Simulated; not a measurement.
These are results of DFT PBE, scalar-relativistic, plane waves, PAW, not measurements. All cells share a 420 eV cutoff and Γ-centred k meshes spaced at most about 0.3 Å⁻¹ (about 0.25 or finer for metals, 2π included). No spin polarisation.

Each guess is relaxed in cell and atoms at zero pressure, on a coarse mesh first where it starts far from rest and then on a converged one. The steps can't lower the symmetry of the start, but it can rise. Energies are static (0 K, no zero-point motion).

Two unrelaxed guesses for Si5O:

A.

```
CELL_PARAMETERS angstrom
4.68280 0.00000 0.00000
-2.34140 4.05543 0.00000
0.00000 0.00000 4.90936
ATOMIC_POSITIONS crystal
Si 0.69290 0.00000 0.00000
Si 0.00000 0.69290 0.00000
Si 0.30710 0.30710 0.00000
Si 0.33333 0.66667 0.00000
Si 0.66667 0.33333 0.00000
O 0.00000 0.00000 0.00000
```

B.

```
CELL_PARAMETERS angstrom
4.73851 0.00000 0.00000
-2.36926 4.10367 0.00000
0.00000 0.00000 7.93868
ATOMIC_POSITIONS crystal
Si 0.00000 0.00000 0.88918
Si 0.00000 0.00000 0.11082
Si 0.50000 0.00000 0.00000
Si 0.00000 0.50000 0.00000
Si 0.50000 0.50000 0.00000
O 0.00000 0.00000 0.50000
```

**Question.** Do they relax into the same structure? If not, which is lower?

**Answer.** No. A ends lower, by 56 meV/atom. A: P-62m at 15.5 Å³/atom → P-62m at 16.5 Å³/atom; B: P6/mmm at 25.7 Å³/atom → P6/mmm at 20.0 Å³/atom. Counting Si atoms around O (those within 1.25 times the shortest such distance or 1.15 times the sum of covalent radii, 1.27 where that leaves under three), the end of A has O 3 and the end of B has O 2. The end of A and the end of B both hold Si–Si nets. End of A. Conventional cell: a = 6.625 Å, c = 2.607 Å. Si on a site of symmetry m2m has 1 O at 1.85 Å and 2 Si at 2.41 Å; Si on a site of symmetry -6 has 3 Si at 2.41 Å and 2 Si at 2.61 Å; around O lie 3 Si at 1.85 Å. End of B. Conventional cell: a = 4.875 Å, c = 5.824 Å. Si on a site of symmetry 6mm is surrounded by 1 O at 1.65 Å, 1 Si at 2.53 Å and 6 Si at 2.75 Å; around Si on a site of symmetry mmm lie 4 Si at 2.44 Å and 4 Si at 2.75 Å; O has 2 Si at 1.65 Å.

Ends held by symmetry can be saddle points.
